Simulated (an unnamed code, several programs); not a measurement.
An ordered 4-atom cell of Ga2AsN on the zincblende lattice (P-4m2), relaxed with PBE in the unnamed code (plane waves, PAW): space group P-4m2 (No. 115), tetragonal; conventional cell a = 3.649 Å, c = 5.133 Å, 17.09 Å³ an atom. Around N lie 4 Ga at 2.09 Å; around Ga lie 2 N at 2.09 Å and 2 As at 2.39 Å; around As lie 4 Ga at 2.39 Å. The cell was then scaled with its shape and fractional coordinates held, which makes it stiffer than a relaxed compression. No spin polarisation. The prototype was imposed, so other structures may be more stable.

```csv
V (Å³/atom),E (meV/atom)
16.063,20.53
16.576,4.86
17.088,0.00
18.114,16.24
```

Task: Pass a cubic E = c₀ + c₁u + c₂u² + c₃u³, with u = V − 16.960 Å³, through these points.

Result: c₀ = 0.29, c₁ = -4.593, c₂ = 18.248, c₃ = -1.9877 (meV and Å³).

Task: Where is the minimum, and what bulk modulus follows?

Result: dE/du = 0 at u = +0.129, so V₀ = 17.09 Å³. B = V₀ d²E/dV² = 17.09 × (2c₂ + 6c₃u) = 17.09 × 34.964 = 597 meV/Å³, and 1 meV/Å³ is 0.16022 GPa: 96 GPa. A third-order Birch-Murnaghan fit to all five points gives 17.09 Å³ and 95 GPa.

Task: Predict the energy and the pressure at the withheld volume, 17.601 Å³.

Result: With u = +0.641: E ≈ 4.32 meV and P = −dE/dV ≈ -2.62 GPa. The run gives 4.28 meV and, from its stress, -2.61 GPa.

Cost: 5 of the runs behind this (PBE single point; inputs of 4 atoms) took 2 to 2.5 s of wall time each (median 2.4 s), on 2 threads of Arm Neoverse V2. Launch command: `dft run input.yaml --threads 2 --pin off --max-ram 2764MiB --backend cpu --events-out ev --progress --plain --runs-dir out`. The hosts were shared, so the times are rough. The unnamed code was a development build.
